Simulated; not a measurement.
Theory: DFT PBE+D3(BJ), scalar-relativistic, plane waves, PAW. Settings: cutoff 420 eV, Γ-centred meshes spaced at most about 0.3 Å⁻¹, and about 0.25 Å⁻¹ or finer for metals (2π included), Gaussian smearing. No spin polarisation in the final relaxations.

All energies are static (0 K, no zero-point motion). All come from trial cells, and lower structures may exist.

**Question.** Order these relaxed structures of WS2 by energy, lowest first, with the energy over the lowest of them.
A.

```
CELL_PARAMETERS angstrom
3.18754 0.00000 0.00000
-1.59377 2.76049 0.00000
0.00000 0.00000 5.88457
ATOMIC_POSITIONS crystal
W 0.00000 0.00000 0.00000
S 0.66667 0.33333 0.73292
S 0.33333 0.66667 0.26708
```

B.

```
CELL_PARAMETERS angstrom
5.69524 0.00000 0.00000
0.00000 3.21288 0.00000
-0.03436 0.00000 5.82178
ATOMIC_POSITIONS crystal
W 0.29968 0.25000 0.49065
W 0.70032 0.75000 0.50935
S 0.40813 0.75000 0.20810
S 0.91821 0.25000 0.27178
S 0.59187 0.25000 0.79190
S 0.08179 0.75000 0.72822
```

**Answer.** B (0 meV/atom), A (100 meV/atom). Forms: B P2_1/m; A cadmium iodide type, P-3m1. Counting S atoms around W (those within 1.25 times the shortest such distance or 1.15 times the sum of covalent radii): B has W 6; A has W 6.

These runs have no spin–orbit coupling, which can matter for W. A magnetic state wasn't ruled out in cells without spin, among them P-3m1. Cells relaxed within their symmetry can be saddle points. The P2_1/m cell of WS2 came from shaking the P-3m1 one. The part of the Crystallography Open Database at hand lists WS2 in space groups No. 160, 194; no cell shown has one of them. Some types were kept out of the candidates beforehand, so the set may lack a known form.

Cost: of two of the runs behind this (PBE+D3(BJ) cell relaxation; inputs of 3 to 6 atoms), the shorter needed 65 s of wall time and the longer 2.6 min, on one thread of Arm Neoverse V2. Launch command: `dft run input.yaml --threads 1 --pin off --max-ram 2048MiB --backend cpu --events-out ev --progress --plain --runs-dir out`. The hosts were shared with other jobs. The program was a development build.
